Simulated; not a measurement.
Method: DFT PBE, scalar-relativistic, plane waves, PAW. Several structures of MgZn3Te4 were relaxed, and the powder pattern of one of them was computed from 10° to 70° in 2θ (λ = 1.5406 Å; lines under 1 % are left out).

Cu Kα1 powder pattern (kinematic, no thermal factors).
2θ (°) (relative intensity): 13.13 (2), 25.76 (1), 26.45 (7), 28.23 (100), 36.63 (64), 41.96 (1), 43.82 (44), 47.80 (23), 51.91 (6), 52.95 (17), 54.45 (7), 58.40 (16), 66.84 (8)

Problem. Which structure gives it?
A.

```cif
data_structure
_symmetry_space_group_name_H-M 'P-3m1'
_symmetry_Int_Tables_number 164
_cell_length_a 4.1287
_cell_length_b 4.1287
_cell_length_c 13.4694
_cell_angle_alpha 90.000
_cell_angle_beta 90.000
_cell_angle_gamma 120.000
_cell_volume 198.84
loop_
_atom_site_label
_atom_site_type_symbol
_atom_site_symmetry_multiplicity
_atom_site_Wyckoff_symbol
_atom_site_fract_x
_atom_site_fract_y
_atom_site_fract_z
_atom_site_occupancy
Mg1 Mg 1 a 0.00000 0.00000 0.00000 1
Zn1 Zn 2 c 0.00000 0.00000 0.25274 1
Zn2 Zn 1 b 0.00000 0.00000 0.50000 1
Te1 Te 2 d 0.33333 0.66667 0.13144 1
Te2 Te 2 d 0.33333 0.66667 0.62345 1
```

B.

```cif
data_structure
_symmetry_space_group_name_H-M 'I4/mmm'
_symmetry_Int_Tables_number 139
_cell_length_a 5.8241
_cell_length_b 5.8241
_cell_length_c 11.6947
_cell_angle_alpha 90.000
_cell_angle_beta 90.000
_cell_angle_gamma 90.000
_cell_volume 396.69
loop_
_atom_site_label
_atom_site_type_symbol
_atom_site_symmetry_multiplicity
_atom_site_Wyckoff_symbol
_atom_site_fract_x
_atom_site_fract_y
_atom_site_fract_z
_atom_site_occupancy
Mg1 Mg 2 b 0.50000 0.50000 0.00000 1
Zn1 Zn 4 d 0.00000 0.50000 0.25000 1
Zn2 Zn 2 a 0.00000 0.00000 0.00000 1
Te1 Te 4 c 0.00000 0.50000 0.00000 1
Te2 Te 4 e 0.00000 0.00000 0.24430 1
```

C.

```cif
data_structure
_symmetry_space_group_name_H-M 'P-43m'
_symmetry_Int_Tables_number 215
_cell_length_a 6.2646
_cell_length_b 6.2646
_cell_length_c 6.2646
_cell_angle_alpha 90.000
_cell_angle_beta 90.000
_cell_angle_gamma 90.000
_cell_volume 245.85
loop_
_atom_site_label
_atom_site_type_symbol
_atom_site_symmetry_multiplicity
_atom_site_Wyckoff_symbol
_atom_site_fract_x
_atom_site_fract_y
_atom_site_fract_z
_atom_site_occupancy
Mg1 Mg 1 a 0.00000 0.00000 0.00000 1
Zn1 Zn 3 c 0.00000 0.50000 0.50000 1
Te1 Te 4 e 0.25674 0.25674 0.74326 1
```

Solution. A. Its strongest line, at 2θ = 28.23°, has d = λ/(2 sin θ) = 3.158 Å and is the (1 0 2) reflection of the conventional P-3m1 cell with a = 4.129 Å, c = 13.469 Å. The others have their strongest lines at 30.7° (B); 24.6° (C).

The cells needn't be stable.
